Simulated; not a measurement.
## Structure optimisation: calcium, dhcp

Method: DFT, BLYP, plane waves (420 eV) with PAW, scalar-relativistic. (PAW data from PBE, frozen cores regenerated.)

k-point mesh 9×9×3, Fermi-Dirac smearing 0.1 eV, no spin polarisation. Cell and atoms relax.

Starting structure:

```cif
data_structure
_symmetry_space_group_name_H-M 'P 1'
_symmetry_Int_Tables_number 1
_cell_length_a 3.9516
_cell_length_b 3.9516
_cell_length_c 12.9059
_cell_angle_alpha 90.000
_cell_angle_beta 90.000
_cell_angle_gamma 120.000
_cell_volume 174.53
loop_
_atom_site_label
_atom_site_type_symbol
_atom_site_fract_x
_atom_site_fract_y
_atom_site_fract_z
_atom_site_occupancy
Ca1 Ca 0.00000 0.00000 0.00000 1
Ca2 Ca 0.00000 0.00000 0.50000 1
Ca3 Ca 0.33333 0.66667 0.25000 1
Ca4 Ca 0.66667 0.33333 0.75000 1
```

Task: What cell does the relaxation end in?

Result: P6_3/mmc with a = 3.919 Å, c = 12.844 Å (c/a = 3.277); 42.72 Å³ per atom against 43.63 at the start (-2.1 %).

Task: How much energy does the relaxation gain?

Result: 0.9 meV per atom.

The BLYP relaxation behind this (4 atoms in its input) took 12 s of wall time on 2 threads (processor not recorded). The program was a development build.
